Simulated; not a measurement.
Level of theory: DFT PBE, scalar-relativistic, plane waves, PAW. Settings: cutoff 420 eV, Γ-centred meshes spaced at most about 0.3 Å⁻¹, and about 0.25 Å⁻¹ or finer for metals (2π included), Gaussian smearing. No spin polarisation.

Temperature and zero-point effects are left out.

**Question.** Order these relaxed structures of NbPdSe3 by energy, lowest first, with the energy over the lowest of them.
A.

```xyz
5
Lattice="4.7650 0.0000 0.0000 0.0000 4.7650 0.0000 0.0000 0.0000 6.8350" Properties=species:S:1:pos:R:3 pbc="T T T"
Nb    0.0000    0.0000    4.8785
Pd    2.3825    2.3825    4.7088
Se    0.0000    2.3825    3.7971
Se    0.0000    0.0000    0.3276
Se    2.3825    0.0000    3.7971
```

B.

```xyz
5
Lattice="5.5122 0.0000 0.0000 -2.7561 4.7737 0.0000 0.0000 0.0000 5.0752" Properties=species:S:1:pos:R:3 pbc="T T T"
Nb    0.0000    0.0000    2.5376
Pd    0.0000    0.0000    0.0000
Se    2.7561    0.0000    2.5376
Se   -1.3780    2.3868    2.5376
Se    1.3780    2.3868    2.5376
```

**Answer.** A (0 meV/atom), B (807 meV/atom). Forms: A P4mm; B P6/mmm. Counting Se atoms around Nb and Pd (those within 1.25 times the shortest such distance or 1.15 times the sum of covalent radii, 1.27 where that leaves under three; a plus sign parts nearer from farther groups; the shortest distance is added where it exceeds 1.18 times the sum of covalent radii): A has Nb 1+4, Pd 4; B has Nb 6, Pd 12 from 3.7 Å. Both come from invented guesses.

No dispersion correction is applied, so the spacing and binding between layers, chains or molecules are poorly described (P4mm), and this can change margins and order among such cells. In P4mm, P6/mmm an odd number of electrons in the primitive cell allows no gap without spin; a larger cell or a magnetic state could open one. A magnetic state wasn't ruled out in cells without spin, among them P4mm, P6/mmm. Cells relaxed within their symmetry can be saddle points. Some structure types and database cells were kept out of the candidates from the start, so a known form may be missing.
